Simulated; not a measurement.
# CeAs: the cost of one run

Computed with an electronic-structure code (reference: DFT PBE, plane waves, PAW, scalar-relativistic, no spin polarisation, unless a step's input says otherwise).

## (1) Starting point

Symmetry: Fm-3m, No. 225, cubic system. Conventional cell: a = 5.902 Å, b = 5.902 Å, c = 5.902 Å, α = 90.00°, β = 90.00°, γ = 90.00°. Ce (site symmetry m-3m) is surrounded by 6 As at 2.95 Å. As (site symmetry m-3m) is surrounded by 6 Ce at 2.95 Å.

As a file:

```xyz
2
Lattice="0.0000 2.9511 2.9511 2.9511 0.0000 2.9511 2.9511 2.9511 0.0000" Properties=species:S:1:pos:R:3 pbc="T T T"
Ce    0.0000    0.0000    0.0000
As    2.9511    2.9511    2.9511
```

## (2) Reference

The input, input.yaml:

```yaml
crystal:
  lattice:
    - [0.0, 2.951091, 2.951091]
    - [2.951091, 0.0, 2.951091]
    - [2.951091, 2.951091, 0.0]
  atoms:
    - { symbol: Ce, position: [0.0, 0.0, 0.0] }
    - { symbol: As, position: [0.5, 0.5, 0.5] }
  symmetry: { tolerance: 0.0003 }
kpoints:
  mp_grid: { grid: [5, 5, 5], shift: [0, 0, 0] }
magnetization:
  spin_polarized: false
scf:
  occupations: { method: gaussian, width: 0.0222 }
hamiltonian:
  pseudopotentials: { kind: paw }
  xc: pbe
basis:
  ecutwfc: 420
output:
  forces: true
  stress: true
  eigenvalues: true
  write_density: true
  write_potential: true
  elf: true
  volumetric_format: npy
relax:
  max_steps: 40
  cell: {}
```

Command:

```
> dft run input.yaml --threads 1 --pin off --max-ram 2560MiB --backend cpu --events-out ev --progress --plain --runs-dir out
```

Q: Estimate wall time and peak memory on 1 thread of an x86-64 CPU, shared host.

About 4.1 s, with a peak of 0.47 GiB.
